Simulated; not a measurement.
What a change of settings does to a run on I

The cell is built from the bcc type as a first guess.

First run: DFT, PBE, PAW with the program's default frozen-core files, scalar-relativistic.

Command: `dft run input.yaml --threads 1 --pin off --max-ram 2048MiB --backend cpu --events-out ev --progress --plain --runs-dir out` The run took 12 s on 1 thread of AMD EPYC 9R14 (Zen 4), on a shared host, peak memory 0.4 GiB.

```yaml
crystal:
  lattice:
    - [-1.5896438915, 1.5896438915, 1.5896438915]
    - [1.5896438915, -1.5896438915, 1.5896438915]
    - [1.5896438915, 1.5896438915, -1.5896438915]
  atoms:
    - { symbol: I, position: [0.0, 0.0, 0.0] }
kpoints:
  mp_grid: { grid: [14, 14, 14] }
scf:
  occupations: { method: fermi_dirac, width: 0.03 }
hamiltonian:
  xc: pbe
  pseudopotentials: { kind: paw }
output:
  forces: true
  stress: true
relax:
  f_tol: 0.005
  max_steps: 80
  cell: {}
```

Result: converged; relaxed volume 35.861 Å³/atom; 73 SCF iterations in all.

Spin–orbit coupling is left out, though it moves levels of the heavy atoms by tenths of an eV or more.

The input is then changed:

```diff
@@ -7,7 +7,8 @@
     - { symbol: I, position: [0.0, 0.0, 0.0] }
 kpoints:
-  mp_grid: { grid: [14, 14, 14] }
+  mp_grid: { grid: [14, 14, 14], shift: [0.5, 0.5, 0.5] }
 scf:
-  occupations: { method: fermi_dirac, width: 0.03 }
+  occupations: { method: gaussian, width: 0.1 }
+  convergence: { dr2_threshold: 1.0e-05 }
 hamiltonian:
   xc: pbe
@@ -16,4 +17,8 @@
   forces: true
   stress: true
+  write_density: true
+  write_potential: true
+  elf: true
+  volumetric_format: npy
 relax:
   f_tol: 0.005
```

**Question.** What does the second run give?

**Answer.** It converged; energy at zero smearing +1.5 meV/atom from the first run; relaxed volume 35.940 Å³/atom; 51 SCF iterations in all.
